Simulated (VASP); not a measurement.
Set up this calculation in VASP 6.6.1, as the native input.

```
Task                   : relaxation of cell and atoms
Functional             : PBE
Potentials or basis    : VASP PAW PBE potentials, release 64 (Mo_sv, P)
Cutoff                 : 600 eV
k mesh                 : 10 × 10 × 6
Occupations            : gaussian, width 0.05 eV
Spin                   : no spin polarisation
Further INCAR settings : ALGO = Normal; EDIFF = 1e-06; IBRION = 2; EDIFFG = -0.02; NSW = 40; ISIF = 3
```

The structure of MoP lies in POSCAR:

```
MoP
1.0
    1.5932965100     -2.3626505800      0.0000000000
    1.5932965100      2.3626505800      0.0000000000
    0.0000000000      0.0000000000      4.5504389900
Mo P
1 1
Direct
    0.5000000000      0.5000000000      0.5000000000
    0.0000000000      0.0000000000      0.0000000000
```

The cell was built by a generator and needn't be a form met in nature.

The input as run:

INCAR

```
PREC = Accurate ; ENCUT = 600
EDIFF = 1E-6 ; ISMEAR = 0
SIGMA = 0.05 ; LREAL = False
LASPH = True ; NELM = 100
ALGO = Normal ; ISIF = 3
LWAVE = False ; LCHARG = False
GGA = PE ; IBRION = 2
NSW = 40 ; EDIFFG = -0.02
```

KPOINTS

```
Automatic mesh
0
Gamma
  10 10 6
```

Potentials or basis: VASP PAW PBE potentials, release 64 (Mo_sv, P).

Command:

```bash
$ cat potpaw_PBE.64/Mo_sv/POTCAR potpaw_PBE.64/P/POTCAR > POTCAR
$ mpirun -np 1 vasp_std > vasp.out
```

Results of the run:

The relaxed volume is 14.58 Å³/atom. The relaxed cell is a = 2.929 Å, b = 2.929 Å, c = 3.761 Å, α = 90.00°, β = 90.00°, γ = 115.36°, the space group after relaxing (to 0.05 Å) is Cmmm (No. 65) and the energy gained by relaxing is 508.9 meV/atom. The ionic steps are 9. The pressure after relaxing is 0.0 GPa and the band gap on the k mesh is none (metal or under the smearing width).

It took 100 s on 1 thread of Intel(R) Xeon(R) 6975P-C (Granite Rapids), with other jobs on the host, peak memory 0.22 GiB.
